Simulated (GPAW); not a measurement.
# NbW (Fm-3m) in GPAW: convergence with bands over the usual count

Aim: find how far bands over the usual count must go before the results for NbW settle, at LDA. This setting moves, with any that are tied to it; all else stays.

All numbers are computed with GPAW 26.7.0; they aren't measurements. Logs are shortened: lines on timing, memory, paths and dates and some standing lists are left out, and cuts for length are marked. The log counts tension as positive stress, the text compression.

## 1. The structure

The structure is cubic, space group Fm-3m (No. 225). Conventional cell: a = 5.347 Å, b = 5.347 Å, c = 5.347 Å, α = 90.00°, β = 90.00°, γ = 90.00°. Nb (site symmetry m-3m) is surrounded by 6 W at 2.67 Å. W (site symmetry m-3m) is surrounded by 6 Nb at 2.67 Å.

The cell was built by a generator and needn't be a form met in nature.

## 2. With bands over the usual count 0.72

Contents of run.py:

```python
from ase.dft.bandgap import bandgap
from ase.io import read, write
from ase.units import GPa
from gpaw import GPAW, PW

atoms = read('POSCAR')

calc = GPAW(mode=PW(600),
            xc='LDA',
            kpts={'size': (9, 9, 9), 'gamma': True},
            occupations={'name': 'fermi-dirac', 'width': 0.05},
            nbands=19,
            convergence={'density': 1e-05, 'energy': 1e-05},
            maxiter=100,
            txt='gpaw.txt')
atoms.calc = calc
energy = atoms.get_potential_energy()
forces = atoms.get_forces()
stress = atoms.get_stress()
calc.write('gs.gpw')
write('result.traj', atoms)
print(f'Energy: {energy:.6f} eV')
print('Forces (eV/A):')
print(forces.round(4))
print('Stress (GPa):', (stress / GPa).round(3))
print('Fermi level:', round(calc.get_fermi_level(), 4), 'eV')
print(f'Gap: {bandgap(calc)[0]:.4f} eV, direct: {bandgap(calc, direct=True)[0]:.4f} eV')
```

Contents of POSCAR:

```
NbW
1.0
    0.0000000000      2.6732835600      2.6732835600
    2.6732835600      0.0000000000      2.6732835600
    2.6732835600      2.6732835600      0.0000000000
Nb W
1 1
Direct
    0.0000000000      0.0000000000      0.0000000000
    0.5000000000      0.5000000000      0.5000000000
```

Potentials or basis: the program's PAW data sets (release 1.2.1) made for this functional, pw.

Run with:

```
> OMP_NUM_THREADS=1 python run.py
```

Run time: 24 s. Hardware: 1 thread of Arm Neoverse V1, shared host; peak memory 0.17 GiB.

What came out:

- Free energy: -21.7866 eV
- Pressure: -9.4 GPa
- Band gap on the k mesh: none (metal or under the smearing width)

## 3. With bands over the usual count 0.8

Changes to run.py since step 2:

```diff
@@ -11,3 +11,3 @@
             occupations={'name': 'fermi-dirac', 'width': 0.05},
-            nbands=19,
+            nbands=21,
             convergence={'density': 1e-05, 'energy': 1e-05},
```

POSCAR is that of step 2.

Potentials or basis: the program's PAW data sets (release 1.2.1) made for this functional, pw.

Run with:

```
> OMP_NUM_THREADS=1 python run.py
```

It took 27 s on 1 thread of Arm Neoverse V1, shared host; peak memory 0.18 GiB.

It converged, with:

```yaml
Free_energy: -21.7866 eV
Pressure: -9.4 GPa
Band_gap_on_the_k_mesh: none (metal or under the smearing width)
```

## 4. With bands over the usual count 0.9

Changes to run.py since step 3:

```diff
@@ -11,3 +11,3 @@
             occupations={'name': 'fermi-dirac', 'width': 0.05},
-            nbands=21,
+            nbands=24,
             convergence={'density': 1e-05, 'energy': 1e-05},
```

POSCAR is that of step 3.

Run with:

```
> OMP_NUM_THREADS=1 python run.py
```

Run time: 31 s. Hardware: 1 thread of Arm Neoverse V1, shared host; peak memory 0.18 GiB.

Results (log left out):

```yaml
Free_energy: -21.7866 eV
Pressure: -9.4 GPa
Band_gap_on_the_k_mesh: none (metal or under the smearing width)
```

## 5. With bands over the usual count 1

Changes to run.py since step 4:

```diff
@@ -11,3 +11,3 @@
             occupations={'name': 'fermi-dirac', 'width': 0.05},
-            nbands=24,
+            nbands=26,
             convergence={'density': 1e-05, 'energy': 1e-05},
```

POSCAR is that of step 4.

Run with:

```
> OMP_NUM_THREADS=1 python run.py
```

Wall time 33 s (1 thread of Arm Neoverse V1, shared host); peak memory 0.18 GiB.

Results (log left out):

```yaml
Free_energy: -21.7866 eV
Pressure: -9.4 GPa
Band_gap_on_the_k_mesh: none (metal or under the smearing width)
```

## 6. With bands over the usual count 1.3

Changes to run.py since step 5:

```diff
@@ -11,3 +11,3 @@
             occupations={'name': 'fermi-dirac', 'width': 0.05},
-            nbands=26,
+            nbands=34,
             convergence={'density': 1e-05, 'energy': 1e-05},
```

POSCAR is that of step 5.

Potentials or basis: the program's PAW data sets (release 1.2.1) made for this functional, pw.

Run with:

```
> OMP_NUM_THREADS=1 python run.py
```

Run time: 43 s. Hardware: 1 thread of Arm Neoverse V1, shared host; peak memory 0.19 GiB.

Results (log left out):

- Free energy: -21.7866 eV
- Pressure: -9.4 GPa
- Band gap on the k mesh: none (metal or under the smearing width)

## 7. With bands over the usual count 1.7

Changes to run.py since step 6:

```diff
@@ -11,3 +11,3 @@
             occupations={'name': 'fermi-dirac', 'width': 0.05},
-            nbands=34,
+            nbands=44,
             convergence={'density': 1e-05, 'energy': 1e-05},
```

POSCAR is that of step 6.

Run with:

```
> OMP_NUM_THREADS=1 python run.py
```

Wall time 52 s (1 thread of Arm Neoverse V1, shared host); peak memory 0.19 GiB.

Results (log left out):

| Property | Result |
| --- | --- |
| Free energy | -21.7866 eV |
| Pressure | -9.4 GPa |
| Band gap on the k mesh | none (metal or under the smearing width) |

## 8. With bands over the usual count 2.5

Changes to run.py since step 7:

```diff
@@ -11,3 +11,3 @@
             occupations={'name': 'fermi-dirac', 'width': 0.05},
-            nbands=44,
+            nbands=65,
             convergence={'density': 1e-05, 'energy': 1e-05},
```

POSCAR is that of step 7.

Potentials or basis: the program's PAW data sets (release 1.2.1) made for this functional, pw.

Run with:

```
> OMP_NUM_THREADS=1 python run.py
```

gpaw.txt:

```text
__  _  _
 | _ |_)|_||  |
 |__||  | ||/\| - 26.7.0

Input parameters:
  mode=PW(ecut=600.0),
  convergence={'density': 1e-05, 'energy': 1e-05},
  kpts=MonkhorstPack(size=(9, 9, 9), gamma=True),
  maxiter=100,
  nbands=65,
  occupations=Occupations(name='fermi-dirac', width=0.05),
  xc=XC(name='LDA')

Diagonalizing LCAO Hamiltonian
Converting LCAO to pw mode

               W

       Nb

Atoms  # Å, Bohr magnetons
|   | symbol |        x |        y |        z |    initial magnetic moments |
|---|--------|----------|----------|----------|-----------------------------|
| 0 |     Nb | 0.000000 | 0.000000 | 0.000000 | ( 0.0000,  0.0000,  0.0000) |
| 1 |      W | 2.673284 | 2.673284 | 2.673284 | ( 0.0000,  0.0000,  0.0000) |

Unit cell  # Å
| periodic |        x |        y |        z |  lengths |    angles |
|----------|----------|----------|----------|----------|-----------|
|      yes | 0.000000 | 2.673284 | 2.673284 | 3.780594 | 60.000000 |
|      yes | 2.673284 | 0.000000 | 2.673284 | 3.780594 | 60.000000 |
|      yes | 2.673284 | 2.673284 | 0.000000 | 3.780594 | 60.000000 |

Number of symmetries: 48
Symmetry operations  # r_c * U_cc + t_c -> r_c
|    | kind |            matrix            |
|----|------|------------------------------|
|  0 |  σ   |  1, 0, 0,  1, 0,-1,  1,-1, 0 |
|  1 |  C2  |  1, 0, 0,  1,-1, 0,  1, 0,-1 |
|  2 |  E   |  1, 0, 0,  0, 1, 0,  0, 0, 1 |
|  3 |  σ   |  1, 0, 0,  0, 0, 1,  0, 1, 0 |
|  4 |  C4  |  1, 0,-1,  1, 0, 0,  1,-1, 0 |
|  5 |  S6  |  1, 0,-1,  1,-1, 0,  1, 0, 0 |
|  6 |  σ   |  1, 0,-1,  0, 1,-1,  0, 0,-1 |
|  7 |  C3  |  1, 0,-1,  0, 0,-1,  0, 1,-1 |
|  8 |  S6  |  1,-1, 0,  1, 0, 0,  1, 0,-1 |
|  9 |  C4  |  1,-1, 0,  1, 0,-1,  1, 0, 0 |
| 10 |  C3  |  1,-1, 0,  0,-1, 1,  0,-1, 0 |
| 11 |  σ   |  1,-1, 0,  0,-1, 0,  0,-1, 1 |
| 12 |  σ   |  0, 1, 0,  1, 0, 0,  0, 0, 1 |
| 13 |  C4  |  0, 1, 0,  0, 1,-1, -1, 1, 0 |
| 14 |  C3  |  0, 1, 0,  0, 0, 1,  1, 0, 0 |
| 15 |  S6  |  0, 1, 0, -1, 1, 0,  0, 1,-1 |
| 16 |  C2  |  0, 1,-1,  1, 0,-1,  0, 0,-1 |
| 17 |  σ   |  0, 1,-1,  0, 1, 0, -1, 1, 0 |
| 18 |  S4  |  0, 1,-1,  0, 0,-1,  1, 0,-1 |
| 19 |  C4  |  0, 1,-1, -1, 1, 0,  0, 1, 0 |
| 20 |  C3  |  0, 0, 1,  1, 0, 0,  0, 1, 0 |
| 21 |  σ   |  0, 0, 1,  0, 1, 0,  1, 0, 0 |
| 22 |  S6  |  0, 0, 1,  0,-1, 1, -1, 0, 1 |
| 23 |  C4  |  0, 0, 1, -1, 0, 1,  0,-1, 1 |
| 24 |  S4  |  0, 0,-1,  1, 0,-1,  0, 1,-1 |
| 25 |  C3  |  0, 0,-1,  0, 1,-1,  1, 0,-1 |
| 26 |  C2  |  0, 0,-1,  0,-1, 0, -1, 0, 0 |
| 27 |  S6  |  0, 0,-1, -1, 0, 0,  0,-1, 0 |
| 28 |  S4  |  0,-1, 1,  1,-1, 0,  0,-1, 0 |
| 29 |  C4  |  0,-1, 1,  0, 0, 1, -1, 0, 1 |
| 30 |  C2  |  0,-1, 1,  0,-1, 0,  1,-1, 0 |
| 31 |  σ   |  0,-1, 1, -1, 0, 1,  0, 0, 1 |
| 32 |  C3  |  0,-1, 0,  1,-1, 0,  0,-1, 1 |
| 33 |  S6  |  0,-1, 0,  0, 0,-1, -1, 0, 0 |
| 34 |  S4  |  0,-1, 0,  0,-1, 1,  1,-1, 0 |
| 35 |  C2  |  0,-1, 0, -1, 0, 0,  0, 0,-1 |
| 36 |  C2  | -1, 1, 0,  0, 1, 0,  0, 1,-1 |
| 37 |  S6  | -1, 1, 0,  0, 1,-1,  0, 1, 0 |
| 38 |  S4  | -1, 1, 0, -1, 0, 1, -1, 0, 0 |
| 39 |  C3  | -1, 1, 0, -1, 0, 0, -1, 0, 1 |
| 40 |  S6  | -1, 0, 1,  0, 0, 1,  0,-1, 1 |
| 41 |  C2  | -1, 0, 1,  0,-1, 1,  0, 0, 1 |
| 42 |  C3  | -1, 0, 1, -1, 1, 0, -1, 0, 0 |
| 43 |  S4  | -1, 0, 1, -1, 0, 0, -1, 1, 0 |
| 44 |  C2  | -1, 0, 0,  0, 0,-1,  0,-1, 0 |
| 45 |  i   | -1, 0, 0,  0,-1, 0,  0, 0,-1 |
| 46 |  σ   | -1, 0, 0, -1, 1, 0, -1, 0, 1 |
| 47 |  C2  | -1, 0, 0, -1, 0, 1, -1, 1, 0 |

BZ-sampling:
  Number of BZ points: 729
  Number of IBZ points: 35

  Monkhorst-Pack size: [9, 9, 9]
  Monkhorst-Pack shift: [0, 0, 0]

K-points  # in reciprocal-cell coordinates
|     |                                coordinates |     weight |
|-----|--------------------------------------------|------------|
|   0 | (  0.00000000,   0.00000000,   0.00000000) | 0.00137174 |
|   1 | (  0.11111111,   0.11111111,   0.00000000) | 0.00823045 |
|   2 | (  0.11111111,   0.11111111,   0.11111111) | 0.01097394 |
|   3 | (  0.22222222,   0.11111111,   0.11111111) | 0.01646091 |
|   4 | (  0.22222222,   0.22222222,   0.00000000) | 0.00823045 |
|   5 | (  0.22222222,   0.22222222,   0.11111111) | 0.03292181 |
|   6 | (  0.22222222,   0.22222222,   0.22222222) | 0.01097394 |
|   7 | (  0.33333333,   0.22222222,   0.11111111) | 0.03292181 |
|   8 | (  0.33333333,   0.22222222,   0.22222222) | 0.03292181 |
|   9 | (  0.33333333,   0.33333333,  -0.33333333) | 0.01646091 |
| ... |                                            |            |
|  34 | (  0.44444444,   0.44444444,   0.44444444) | 0.01097394 |

Plane wave coefficients: 1299
Cutoff: 600.0 eV

Spin-components: 1 (collinear spins)
Bands:           65
Projectors:      12
Spin-degeneracy: 2
Datatype:        complex128

Parallelization:
  kpt:    1
  domain: 1
  band:   1

Density:
  Valence electrons: 27.0
  Components: 1
  Grid points: [24 24 24]
  Charge: 0.0  # |e|

Potential:
  Grid points: [24 24 24]

species:
  Nb:
    name:    Niobium
    Z:       41.0
    valence: 13
    core:    28
    charge:  0.0  # [|e|]
    compensation charges:
      type: gauss
      rc: 0.40  # [Å]
      lmax: 2
    cutoffs:
      filter: 2.35  # [Å]
      core: 1.51  # [Å]
    projectors
    | kind |    occ | energy [eV] | rcut [Å] |
    |------|--------|-------------|----------|
    |   4s |  2.000 |     -58.430 |    1.323 |
    |   5s |  1.000 |      -4.193 |    1.323 |
    |   4p |  6.000 |     -34.616 |    1.323 |
    |   5p |  0.000 |      -1.221 |    1.323 |
    |   4d |  4.000 |      -3.208 |    1.244 |
    |    d |        |      24.003 |    1.244 |

    Using partial waves for Nb as LCAO basis

  W:
    name:    Tungsten
    Z:       74.0
    valence: 14
    core:    60
    charge:  0.0  # [|e|]
    compensation charges:
      type: gauss
      rc: 0.40  # [Å]
      lmax: 2
    cutoffs:
      filter: 2.36  # [Å]
      core: 3.02  # [Å]
    projectors
    | kind |    occ | energy [eV] | rcut [Å] |
    |------|--------|-------------|----------|
    |   5s |  2.000 |     -79.053 |    1.344 |
    |   6s |  2.000 |      -5.886 |    1.344 |
    |   5p |  6.000 |     -43.417 |    1.355 |
    |   6p |  0.000 |      -1.469 |    1.355 |
    |   5d |  4.000 |      -4.693 |    1.228 |
    |    d |        |      22.518 |    1.228 |

    Using partial waves for W as LCAO basis

Reference energy: -542311.636272  # eV

eigensolver:
  PPCG
  Converge bands: occupied
  niter=2

density mixing:
  MSR1-Mixer
  Pratt-step length: 0.05
  Maximum mixing coefficient: 0.75
  Old densities: 10
  SVD Regularization: 0.005
  Good broyden scale: 1.0
  Trust region scale: 1.0
  Backstep threshold: 4.0
  History deletion threshold: 6.0
  Fourier metric: weight=20.0, sigma=0.015

occupation numbers:
  Fermi-Dirac:
    width: 0.0500  # eV

poisson solver:
  ecut: 4800.0  # eV

xc functional:
  name: None

convergence criteria:
- Maximum integral of absolute [dens]ity change: 1e-05 electrons / valence electron
- Maximum [total energy] change in last 3 cyles: 1e-05 eV / valence electron
- Maximum integral of absolute [eigenst]ate change: 4e-08 eV^2 / valence electron
maximum number of iterations: 100

SCF iterations
|iter     | |      energy | eigst |  dens |
|---------|-|-------------|-------|-------|
|iter:   1| |  -22.738263 | +0.28 |       |
|iter:   2| |  -22.540875 | -2.11 | -1.12 |
|iter:   3| |  -21.810855 | -3.23 | -1.18 |
|iter:   4| |  -21.785851 | -4.38 | -1.66 |
|iter:   5| |  -21.782901 | -4.65 | -1.94 |
|iter:   6| |  -21.782474 | -6.11 | -2.75 |
|iter:   7| |  -21.782437 | -7.15 | -3.28 |
|iter:   8| |  -21.782433c| -8.41c| -3.78 |
|iter:   9| |  -21.782433c| -8.71c| -4.83 |
|iter:  10| |  -21.782433c| -9.61c| -5.31c|

Converged in 10 steps
Energy contributions relative to reference atoms: (reference = -542311.636272)

Energy contributions:
  Kinetic:          -2.652521
  Coulomb:          -2.638997
  Zero:             -0.149112
  External:          0.000000
  Xc:              -16.337595
  Entropy:          -0.008418
  Spinorbit:         0.000000
  ----------------------------
  Free energy:     -21.786643
  Extrapolated:    -21.782433

dipole moment: (-19.604775, -19.604775, -19.604775)  # |e|*Ang

Fermi level: 10.628
Eigenvalues  # (at kpt = [0.000, 0.000, 0.000])
| band index |      eig [eV] | occ [0-2] |
|------------|---------------|-----------|
|          0 |       -62.759 |     2.000 |
|        ... |               |           |
|          6 |       -19.887 |     2.000 |
|          7 |       -19.887 |     2.000 |
|          8 |         3.717 |     2.000 |
|          9 |         7.213 |     2.000 |
|         10 |         7.213 |     2.000 |
|         11 |         7.546 |     2.000 |
[... 8 lines left out ...]
|         20 |        22.500 |     0.000 |
|         21 |        22.500 |     0.000 |
|        ... |               |           |
|         64 |        73.336 |     0.000 |

No gap
No difference between direct/indirect transitions

Forces  # eV/Ang
|       x |        y |        z |
|---------|----------|----------|
| 0.00000 | -0.00000 | -0.00000 |  # Nb   0
| 0.00000 |  0.00000 |  0.00000 |  # W    1

Stress tensor  # eV/Ang^3
|         x |        y |         z |
|-----------|----------|-----------|
|  0.058630 | 0.000000 | -0.000000 |
|  0.000000 | 0.058630 |  0.000000 |
| -0.000000 | 0.000000 |  0.058630 |

# Writing to gs.gpw (mode='')
```

stdout:

```text
Energy: -21.782433 eV
Forces (eV/A):
[[ 0. -0. -0.]
 [ 0.  0.  0.]]
Stress (GPa): [ 9.394  9.394  9.394  0.    -0.     0.   ]
Fermi level: 10.6278 eV
Gap: 0.0000 eV, direct: 0.0000 eV
```

Run time: 78 s. Hardware: 1 thread of Arm Neoverse V1, shared host; peak memory 0.21 GiB.

What came out:

| Quantity | Value |
| --- | --- |
| Free energy | -21.7866 eV |
| Pressure | -9.4 GPa |
| Band gap on the k mesh | none (metal or under the smearing width) |

## 9. Summary

```tsv
bands over the usual count	energy less the tightest run, at zero smearing (meV/atom)	SCF cycles	CPU time (s)	peak memory (GiB)
0.72	0.00	10	24	0.17
0.8	0.00	10	27	0.18
0.9	0.00	10	31	0.18
1	0.00	10	33	0.18
1.3	0.00	10	43	0.19
1.7	0.00	10	52	0.19
2.5	0.00	10	78	0.21
```

Against the tightest run, the energy stays within 1 meV/atom from 0.72 on. The tightest run that finished is the yardstick and may itself not be fully converged.
